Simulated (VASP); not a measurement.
**SiC (Moissanite) with PBE + D3(BJ): from relaxation to properties**

Wanted: the relaxed cell of SiC (Moissanite) and its properties. The steps: full relaxation (PBE + D3(BJ)), density, ELF and potential (PBE + D3(BJ)), bands along the symmetry lines (PBE + D3(BJ)), density of states (PBE + D3(BJ)), independent-particle dielectric function (PBE + D3(BJ)) and electric field gradients (PBE + D3(BJ)). The start is a cell from a database of measured crystal structures.

Program: VASP 6.6.1. Level of theory: PBE with D3(BJ); plane waves and PAW (Si, C). Results are calculated unless marked as measured.

Most raw output is cut from this account.

## (1) The structure

Before any relaxation, the start is as follows. The structure is hexagonal, space group P6_3mc (No. 186). The conventional cell has a = 3.076 Å, b = 3.076 Å, c = 5.048 Å, α = 90.00°, β = 90.00°, γ = 120.00°. Nearest to Si lie 4 C at 1.87 to 1.94 Å. Nearest to C lie 4 Si at 1.87 to 1.94 Å. Farther neighbours are not listed.

Structure file:

```cif
data_structure
_symmetry_space_group_name_H-M 'P 1'
_symmetry_Int_Tables_number 1
_cell_length_a 3.0760
_cell_length_b 3.0760
_cell_length_c 5.0480
_cell_angle_alpha 90.000
_cell_angle_beta 90.000
_cell_angle_gamma 120.000
_cell_volume 41.36
loop_
_atom_site_label
_atom_site_type_symbol
_atom_site_fract_x
_atom_site_fract_y
_atom_site_fract_z
_atom_site_occupancy
Si1 Si 0.33333 0.66667 0.00000 1
Si2 Si 0.66667 0.33333 0.50000 1
C3 C 0.33333 0.66667 0.38500 1
C4 C 0.66667 0.33333 0.88500 1
```

## (2) Full relaxation (PBE + D3(BJ))

The start need not lie at this functional's minimum. ISIF = 3 frees volume, shape and positions, and EDIFFG sets the threshold on forces and stress at which the search stops. PBE, the usual starting point, adds the gradient of the density. A dispersion term adds the long-range attraction that semilocal functionals lack. D3 with Becke-Johnson damping keeps a finite attraction at short range.

INCAR reads:

```
SYSTEM = SiC
PREC = Accurate
ENCUT = 520
EDIFF = 1E-06
NELM = 100
ISMEAR = 0
SIGMA = 0.05
LREAL = .FALSE.
ALGO = Normal
GGA = PE
IVDW = 12
NBANDS = 14
LORBIT = 11
LWAVE = .FALSE.
LCHARG = .FALSE.
KPAR = 4
IBRION = 2
NSW = 60
ISIF = 3
EDIFFG = -0.01
```

POSCAR reads:

```
SiC
1.0
    3.0760000000      0.0000000000      0.0000000000
   -1.5380000000      2.6638941420      0.0000000000
    0.0000000000      0.0000000000      5.0480000000
Si C
2 2
Direct
    0.3333333333      0.6666666667      0.0000000000
    0.6666666667      0.3333333333      0.5000000000
    0.3333333333      0.6666666667      0.3850000000
    0.6666666667      0.3333333333      0.8850000000
```

KPOINTS reads:

```
Automatic mesh
0
Gamma
10 10 5
0 0 0
```

PAW data sets: Si and C (PBE family, release 64).

Launch:

```sh
$ mpirun -np 4 vasp_std
```

The job ended after 21 s (4 MPI ranks of Intel Xeon Platinum 8175M at 2.50GHz (Skylake/Cascade Lake), shared host; peak memory 0.68 GiB; 80 s of CPU time).

The gap is read on the k-mesh alone, so it is an upper bound where the band edges lie off the mesh. The run keeps the 12 symmetry operations of its start, so it cannot find a distortion of lower symmetry.

The steps of the relaxation:

```
step  energy less that of the first step (eV)  largest force (eV/Å)  pressure (GPa)  volume (Å³)
   1                                   0.0000                0.7524           -1.04        41.36
   2                                  -0.0038                0.6990            1.10        40.96
   3                                  -0.0343                0.0666           -0.20        41.15
   4                                  -0.0371                0.0048            0.31        41.06
   5                                  -0.0372                0.0060            0.23        41.07
   6                                  -0.0372                0.0046           -0.18        41.15
   7                                  -0.0372                0.0000            0.00        41.12
```

```
conventional cell, symmetrised  before  after  change
                         a (Å)   3.076  3.070  -0.2 %
                         b (Å)   3.076  3.070  -0.2 %
                         c (Å)   5.048  5.038  -0.2 %
              volume (Å³/atom)   10.34  10.28  -0.6 %
```

The atoms that moved most (Å, as changes of fractional coordinates times the final cell):

```
atom     dx     dy      dz  length
 Si1  0.000  0.000   0.023   0.023
  C3  0.000  0.000  -0.023   0.023
  C4  0.000  0.000  -0.023   0.023
 Si2  0.000  0.000   0.023   0.023
```

Final coordinates:

```cif
data_structure
_symmetry_space_group_name_H-M 'P 1'
_symmetry_Int_Tables_number 1
_cell_length_a 3.0698
_cell_length_b 3.0698
_cell_length_c 5.0378
_cell_angle_alpha 90.000
_cell_angle_beta 90.000
_cell_angle_gamma 120.000
_cell_volume 41.12
loop_
_atom_site_label
_atom_site_type_symbol
_atom_site_fract_x
_atom_site_fract_y
_atom_site_fract_z
_atom_site_occupancy
Si1 Si 0.33333 0.66667 0.00460 1
Si2 Si 0.66667 0.33333 0.50460 1
C3 C 0.33333 0.66667 0.38040 1
C4 C 0.66667 0.33333 0.88040 1
```

This step gave:

| Quantity | Value |
| --- | --- |
| electrons | 16 |
| bands | 14 |
| irreducible k-points | 42 |
| symmetry operations | 12 |
| free energy (TOTEN) | -31.31 eV |
| Fermi energy | 8.602 eV |
| pressure | -9.25e-4 GPa |
| metallic | no |
| valence top at k | 0, 0, 0 |
| conduction bottom at k | 0.3, 0.3, 0 |
| least direct gap at k | 0.5, 0, 0 |
| SCF cycles over all ionic steps | 45 |
| gap on the k-mesh | 2.420 eV |
| least direct gap on the k-mesh | 3.982 eV |

It ends with forces under 0.001 eV/Å and a pressure of 0.00 GPa. The volume lies -0.6 % from that of the database's start, which holds the thermal and zero-point expansion of its experiment.

## (3) Density, ELF and potential (PBE + D3(BJ))

A single point on the relaxed cell gives a clean self-consistent state, with density, ELF and potential written out.

INCAR, as its differences from that of step 2:

```diff
@@ -14,7 +14,5 @@
 LWAVE = .FALSE.
-LCHARG = .FALSE.
-KPAR = 4
-IBRION = 2
-NSW = 60
-ISIF = 3
-EDIFFG = -0.01
+LCHARG = .TRUE.
+ISIF = 2
+LELF = .TRUE.
+LVHAR = .TRUE.
```

POSCAR reads:

```
SiC
1.0
    3.0698443161      0.0000000000      0.0000000000
   -1.5349221581      2.6585631634      0.0000000000
    0.0000000000      0.0000000000      5.0377842446
Si C
2 2
Direct
    0.3333333333      0.6666666667      0.0046024370
    0.6666666667      0.3333333333      0.5046024370
    0.3333333333      0.6666666667      0.3803975630
    0.6666666667      0.3333333333      0.8803975630
```

KPOINTS is that of step 2.

Launch:

```sh
$ mpirun -np 4 vasp_std
```

Run time: 7.4 s. Hardware: 4 MPI ranks; peak memory 0.51 GiB; 27 s of CPU time.

This step gave:

* SCF cycles: 13
* bands: 16
* Fermi energy: 8.533 eV
* pressure: 0.002065 GPa

Valence electrons inside each PAW sphere by angular momentum. Sphere charges, by row:

| atom | s (e) | p (e) | d (e) | tot (e) |
| --- | --- | --- | --- | --- |
| Si1 | 0.709 | 0.972 | 0 | 1.681 |
| Si2 | 0.709 | 0.972 | 0 | 1.681 |
| C3 | 0.838 | 1.717 | 0 | 2.555 |
| C4 | 0.838 | 1.717 | 0 | 2.555 |

ELF in the ac plane at fractional y = 0.333, with atoms of Si and C within 0.2 Å of it. It is the smooth field of the valence electrons, not physical close to the nuclei.

Ten even steps from '_' (0.01) to '@' (0.93):
```
%%**====++%%@@@@%%##++==**%%@@@@
%%**====**%%@@@@%%++....--##%%@@
%%**==--++##%%%%##--____..**%%%%
##++--::==**##%%##==..__::**%%%%
++--::..--++######**++++**######
==::......==**##%%%%%%%%%%%%##**
--..____..::++##%%@@@@@@@@@@##++
::..______::==**%%@@@@@@@@@@##++
::..____....--++##@@@@@@@@%%**==
::::....::::--==++**%%%%##++==--
====------====--::::----::::--==
****++++******==::..______..==**
%%####**######**==..______--**##
%%%%######%%%%##++::____..==##%%
%%%%######%%%%%%**--....::++##%%
%%##########%%##**==::..--++##%%
##********####**++==::::--++**##
++**********++++==--::::::--==++
==++++++++====--::........::::--
--==++++==--::....________....::
::--======--::..____________....
::--------::::......______......
::::::::::::::::::::::::::::::::
==--::::--====++++++++++++++++++
**==--::==**##########**########
%%**==--++##%%%%%%########%%%%%%
```
Columns run along a (3.1 Å), rows up along c (5.0 Å). Atoms in or near the plane, at fractional coordinates: Si at (0.67, 0.50), C at (0.67, 0.88).

Electrostatic potential energy in the ac plane at fractional y = 0.333, with atoms of Si and C within 0.2 Å of it. With pseudopotentials it is smooth inside the atoms' cores, unlike the true potential.

Values in eV, 22 rows by 16 columns, each cell a mean:
```
 -5  -7  -9 -10  -8  -6  -5  -6 -17 -37 -44 -44 -41 -23  -7  -4
 -4  -4  -6  -6  -5  -4  -4  -8 -32 -45 -26 -21 -42 -40 -13  -4
 -2  -2  -3  -3  -2  -2  -3  -9 -34 -43 -18 -12 -38 -42 -15  -3
  0   0   0   0   0   0  -1  -5 -23 -42 -39 -37 -44 -31  -9  -2
  1   2   1   1   1   1   0  -2  -8 -21 -31 -32 -25 -12  -3   0
  2   2   2   2   2   2   1  -1  -3  -6  -9  -9  -7  -4  -2   0
  1   2   2   2   2   1  -1  -3  -5  -9 -11 -12  -9  -6  -4  -1
 -1   1   2   2   1   0  -3  -7 -14 -25 -33 -35 -28 -18  -9  -4
 -3   0   1   1   0  -2  -6 -15 -35 -55 -68 -69 -60 -42 -21  -8
 -5  -1   1   1   0  -4  -9 -26 -54 -77 -82 -82 -79 -63 -35 -12
 -5  -2   0   0  -1  -4 -10 -31 -62 -82 -82 -82 -82 -72 -41 -15
 -5  -2  -1  -1  -1  -4  -8 -25 -53 -79 -81 -81 -80 -62 -33 -12
 -4  -2  -2  -2  -2  -3  -6 -14 -33 -53 -67 -69 -59 -40 -19  -7
 -2  -1  -1  -2  -1  -2  -3  -6 -14 -25 -33 -34 -28 -17  -8  -4
  0   0   0  -1   0   0  -1  -3  -5  -8 -11 -11  -9  -6  -3  -1
  1   1   1   1   1   1   1   0  -1  -2  -3  -3  -3  -1   0   1
  2   1   1   1   1   1   2   1   1   1   0   0   1   1   1   2
  1   0  -1  -1   0   0   1   1   2   2   2   2   2   2   2   1
 -1  -3  -4  -4  -3  -2   0   1   2   2   2   2   2   2   1   0
 -3  -5  -7  -7  -6  -4  -2   0   1   1   1   1   1   1   0  -1
 -5  -7 -10 -11  -9  -6  -3  -2  -1  -1  -2  -2  -2  -1  -1  -2
 -5  -8 -11 -12 -10  -7  -4  -3  -4  -9 -16 -18 -12  -5  -3  -3
```
Columns run along a (3.1 Å; values clipped at the 3rd and 97th percentile), rows up along c (5.0 Å). Atoms in or near the plane, at fractional coordinates: Si at (0.67, 0.50), C at (0.67, 0.88).

Valence density in the ac plane at fractional y = 0.333, with atoms of Si and C within 0.2 Å of it. It is the smooth field of the valence electrons, not physical close to the nuclei.

Values in e/Å³, 22 rows by 16 columns, each cell a mean:
```
 0.5  0.4  0.3  0.3  0.4  0.5  0.6  0.9  1.2  1.5  1.6  1.6  1.5  1.3  1.0  0.7
 0.5  0.4  0.3  0.3  0.4  0.5  0.7  1.0  1.4  1.7  1.6  1.6  1.7  1.6  1.1  0.8
 0.5  0.3  0.3  0.3  0.3  0.4  0.6  0.9  1.4  1.7  1.6  1.5  1.7  1.5  1.1  0.7
 0.4  0.3  0.2  0.2  0.2  0.3  0.5  0.8  1.2  1.6  1.7  1.7  1.6  1.3  0.9  0.6
 0.3  0.2  0.1  0.1  0.2  0.2  0.4  0.6  0.9  1.2  1.5  1.5  1.3  1.0  0.7  0.4
 0.2  0.1  0.1  0.1  0.1  0.2  0.3  0.4  0.6  0.9  1.1  1.1  1.0  0.7  0.5  0.3
 0.2  0.1  0.1  0.1  0.1  0.2  0.2  0.4  0.5  0.7  0.8  0.8  0.7  0.6  0.4  0.3
 0.2  0.1  0.1  0.1  0.1  0.2  0.2  0.3  0.4  0.5  0.6  0.6  0.6  0.5  0.4  0.3
 0.2  0.2  0.2  0.2  0.2  0.2  0.3  0.3  0.3  0.3  0.3  0.3  0.3  0.3  0.3  0.3
 0.3  0.3  0.3  0.3  0.3  0.3  0.3  0.4  0.3  0.2  0.0  0.0  0.1  0.2  0.3  0.4
 0.4  0.4  0.4  0.4  0.4  0.4  0.5  0.4  0.3  0.1 -0.1 -0.1  0.0  0.2  0.4  0.5
 0.5  0.5  0.5  0.5  0.5  0.5  0.5  0.5  0.4  0.2  0.0  0.0  0.1  0.3  0.5  0.5
 0.5  0.5  0.5  0.5  0.5  0.5  0.5  0.5  0.4  0.3  0.2  0.2  0.3  0.4  0.5  0.5
 0.5  0.5  0.5  0.5  0.5  0.5  0.5  0.4  0.4  0.3  0.3  0.3  0.3  0.4  0.4  0.4
 0.4  0.4  0.4  0.4  0.4  0.4  0.4  0.3  0.3  0.3  0.2  0.2  0.2  0.3  0.3  0.3
 0.3  0.3  0.3  0.3  0.3  0.3  0.3  0.2  0.2  0.2  0.2  0.2  0.2  0.2  0.2  0.2
 0.2  0.2  0.3  0.3  0.2  0.2  0.2  0.2  0.1  0.1  0.1  0.1  0.1  0.1  0.1  0.2
 0.2  0.2  0.2  0.2  0.2  0.2  0.2  0.1  0.1  0.1  0.1  0.1  0.1  0.1  0.1  0.2
 0.2  0.2  0.2  0.2  0.2  0.2  0.2  0.2  0.2  0.2  0.2  0.2  0.2  0.2  0.2  0.2
 0.2  0.2  0.2  0.2  0.2  0.2  0.2  0.3  0.3  0.3  0.3  0.3  0.3  0.3  0.3  0.2
 0.3  0.3  0.2  0.2  0.3  0.3  0.4  0.4  0.5  0.5  0.5  0.5  0.5  0.5  0.4  0.4
 0.4  0.3  0.3  0.3  0.3  0.4  0.5  0.6  0.8  0.9  1.0  1.0  0.9  0.8  0.7  0.5
```
Columns run along a (3.1 Å), rows up along c (5.0 Å). Atoms in or near the plane, at fractional coordinates: Si at (0.67, 0.50), C at (0.67, 0.88).

In this run the pressure is 0.00 GPa, small enough to go on.

## (4) Bands along the symmetry lines (PBE + D3(BJ))

Levels along the symmetry lines show where the bands peak and cross; KPOINTS_OPT computes them in the converged potential.

INCAR reads:

```
SYSTEM = SiC
PREC = Accurate
ENCUT = 520
EDIFF = 1E-06
NELM = 100
ISMEAR = 0
SIGMA = 0.05
LREAL = .FALSE.
ALGO = Normal
GGA = PE
IVDW = 12
NBANDS = 22
LORBIT = 11
LWAVE = .FALSE.
LCHARG = .FALSE.
KPAR = 4
```

POSCAR is that of step 3.

KPOINTS is that of step 3.

KPOINTS_OPT reads:

```
Line mode
16
Line-mode
Reciprocal
  0.00000000   0.00000000   0.00000000 GAMMA
  0.50000000   0.00000000   0.00000000 M

  0.50000000   0.00000000   0.00000000 M
  0.33333333   0.33333333   0.00000000 K

  0.33333333   0.33333333   0.00000000 K
  0.00000000   0.00000000   0.00000000 GAMMA

  0.00000000   0.00000000   0.00000000 GAMMA
  0.00000000   0.00000000   0.50000000 A

  0.00000000   0.00000000   0.50000000 A
  0.50000000   0.00000000   0.50000000 L

  0.50000000   0.00000000   0.50000000 L
  0.33333333   0.33333333   0.50000000 H

  0.33333333   0.33333333   0.50000000 H
  0.00000000   0.00000000   0.50000000 A

  0.50000000   0.00000000   0.50000000 L
  0.50000000   0.00000000   0.00000000 M

  0.33333333   0.33333333   0.00000000 K
  0.33333333   0.33333333   0.50000000 H
```

Launch:

```sh
$ mpirun -np 4 vasp_std
```

The job ended after 17 s (4 MPI ranks; peak memory 0.77 GiB; 65 s of CPU time).

This step gave:

```yaml
scf_cycles: 12
bands: 22
fermi_energy: 8.605 eV
pressure: -0.001413 GPa
least_gap_on_mesh_and_path: 2.263 eV
least_direct_gap_on_mesh_and_path: 3.982 eV
conduction_bottom_at_k: 0.3333, 0.3333, 0
```

Electronic bands along the path, in eV, zero at the valence-band top; v1 is the highest filled band, c1 the lowest empty one:

```csv
point,v4,v3,v2,v1,c1,c2,c3,c4
Γ,-1.32,-0.11,0.00,0.00,4.85,6.27,6.70,6.70
0.53 of the way,-3.25,-2.63,-1.16,-0.67,3.92,5.63,7.34,7.66
M,-5.45,-3.33,-3.30,-1.20,2.79,4.23,6.93,7.15
0.53 of the way,-5.46,-4.73,-3.40,-2.68,3.09,5.42,7.80,8.69
K,-6.26,-4.06,-4.06,-3.85,2.26,8.19,8.88,8.88
0.47 of the way,-4.44,-3.07,-1.64,-1.42,4.81,5.91,7.12,7.27
Γ,-1.32,-0.11,0.00,0.00,4.85,6.27,6.70,6.70
0.47 of the way,-1.17,-1.17,-0.20,-0.20,5.10,6.80,6.80,7.13
A,-0.71,-0.71,-0.71,-0.71,5.95,5.95,7.38,7.38
0.53 of the way,-2.96,-2.96,-1.80,-1.80,4.36,4.36,7.22,7.22
L,-2.45,-2.45,-2.34,-2.34,3.30,3.30,5.28,5.28
0.53 of the way,-4.41,-4.41,-1.90,-1.90,4.37,4.37,6.46,6.46
H,-5.67,-5.67,-1.74,-1.74,5.10,5.10,6.03,6.03
0.47 of the way,-3.18,-3.18,-2.52,-2.52,5.12,5.12,7.54,7.54
A,-0.71,-0.71,-0.71,-0.71,5.95,5.95,7.38,7.38
jump to L,-2.45,-2.45,-2.34,-2.34,3.30,3.30,5.28,5.28
0.47 of the way,-4.02,-3.07,-2.27,-1.68,3.15,3.21,6.56,6.86
M,-5.45,-3.33,-3.30,-1.20,2.79,4.23,6.93,7.15
jump to K,-6.26,-4.06,-4.06,-3.85,2.26,8.19,8.88,8.88
0.53 of the way,-6.45,-4.61,-2.71,-2.71,3.64,6.44,6.44,7.79
H,-5.67,-5.67,-1.74,-1.74,5.10,5.10,6.03,6.03
```

Of the projections kept (Si, C), the largest for each band there; the rest of the weight can lie on other orbitals:

| point | v4 | v3 | v2 | v1 | c1 | c2 | c3 | c4 |
| --- | --- | --- | --- | --- | --- | --- | --- | --- |
| Γ | C 0.72 | C 0.88 | C 0.91 | C 0.91 | Si 0.59 | C 0.67 | Si 1.00 | Si 1.00 |
| M | Si 0.51 | C 0.58 | C 0.58 | C 0.72 | Si 0.81 | C 0.81 | Si 0.50 | Si 0.91 |
| K | Si 0.57 | C 0.56 | C 0.56 | C 0.61 | Si 0.76 | C 1.00 | C 0.80 | C 0.80 |
| Γ | C 0.72 | C 0.88 | C 0.91 | C 0.91 | Si 0.59 | C 0.67 | Si 1.00 | Si 1.00 |
| A | C 0.79 | C 0.79 | C 0.79 | C 0.79 | Si 0.65 | Si 0.65 | Si 0.93 | Si 0.93 |
| L | C 0.63 | C 0.63 | C 0.67 | C 0.67 | Si 0.59 | Si 0.59 | Si 0.84 | Si 0.84 |

The path lowers the gap by 0.16 eV against the mesh alone, so a band edge lies off the mesh.

On this path the gap is indirect, 2.26 eV, with the valence top at Γ and the conduction bottom at K. The least direct gap is 3.98 eV.

## (5) Density of states (PBE + D3(BJ))

A density of states needs more k-points than a total energy; ISMEAR = -5 takes tetrahedra, and LORBIT projects the states on the PAW spheres. The mesh is finer than in the run before.

INCAR, as its differences from that of step 4:

```diff
@@ -5,3 +5,3 @@
 NELM = 100
-ISMEAR = 0
+ISMEAR = -5
 SIGMA = 0.05
@@ -16 +16,2 @@
 KPAR = 4
+NEDOS = 2001
```

POSCAR is that of step 4.

KPOINTS reads:

```
Automatic mesh
0
Gamma
15 15 8
0 0 0
```

Launch:

```sh
$ mpirun -np 4 vasp_std
```

It took 19 s on 4 MPI ranks; peak memory 0.93 GiB; 75 s of CPU time.

This step gave:

* irreducible k-points: 135
* Fermi energy: 8.345 eV
* pressure: -0.001616 GPa
* least direct gap at k: 0.4667, 0, 0
* gap on the k-mesh: 2.263 eV
* least direct gap on the k-mesh: 3.995 eV

[end of part 1 of 2]

[Lines on the potential files, build, host, timing and source positions are cut from VASP's logs without a mark.]

[Logs are printed without paths, hosts, clocks, repeated set-up lines and the standing remarks that a program may print on its own settings, such as how far it seeks lower states.]

[Hosts, paths, dates, database ids (printed as entryN), source tags and the programs' standing remarks are cut or masked in the printed files.]

[A measured line is paired with the nearest computed mode of its activity, which favours agreement.]

[In band tables of VASP the shares of atoms and orbitals are scaled to a sum of 1 inside the atoms' spheres.]
